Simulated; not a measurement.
Single sheet of Mn₂NF₂ (a trial structure of the M2XT2 hcp type):

```
CELL_PARAMETERS angstrom
2.90390 0.00000 0.00000
-1.45195 2.51485 0.00000
0.00000 0.00000 34.00000
ATOMIC_POSITIONS crystal
Mn 0.33333 0.66667 0.53547
Mn 0.66667 0.33333 0.46453
N 0.00000 0.00000 0.50000
F 0.00000 0.00000 0.57380
F 0.00000 0.00000 0.42620
```

Theory: DFT PBE+D3(BJ), scalar-relativistic, plane waves, PAW. Plane waves to 420 eV, a k mesh through Γ of 12×12×1 on the computed 10-atom cell and Gaussian smearing (0.10 eV); collinear spin from starting moments 3.48 3.48 -0.15 0.14 0.14 3.48 3.48 -0.15 0.14 0.14 μB. No periodic images along c.

Two copies are stacked at this cell; shifts count in fractions of a and b, turns are about the origin, and heights relax. Binding counts from two free sheets, negative where bound; one atom of each layer keeps its place in the plane.

Q: What binding, spacing and gap does each stacking have?

A:
```csv
stacking,binding (meV/Å²),centre to centre (Å),between outer atoms (Å),gap (mesh and path)
"Upper layer shifted by (0, 0)",-10.2,7.96,2.95,none (metal or semimetal)
"Upper layer shifted by (0.333, 0.667)",-13.0,7.57,2.56,none (metal or semimetal)
"Upper layer shifted by (0.667, 0.333)",-12.6,7.61,2.59,none (metal or semimetal)
"Upper layer shifted by (0.5, 0)",-12.9,7.67,2.64,none (metal or semimetal)
"Upper layer turned by 180 degrees and shifted by (0, 0)",-10.2,7.96,2.95,none (metal or semimetal)
"Upper layer turned by 180 degrees and shifted by (0.333, 0.667)",-12.8,7.59,2.58,none (metal or semimetal)
"Upper layer turned by 180 degrees and shifted by (0.667, 0.333)",-12.8,7.59,2.58,none (metal or semimetal)
"Upper layer turned by 180 degrees and shifted by (0.5, 0)",-12.9,7.68,2.65,none (metal or semimetal)
```

Moments started parallel, and an antiferromagnetic order may lie lower. An atom lies near a switch of its D3 coefficient C6 between reference coordination numbers, so the dispersion energy changes steeply there and can make or shift the minimum. Semilocal functionals without U can misjudge the magnetic state of such a slab.

Cost: 9 runs of about 2.3 core-hours in all, on Intel Xeon 6975P-C (Granite Rapids) (shared hosts).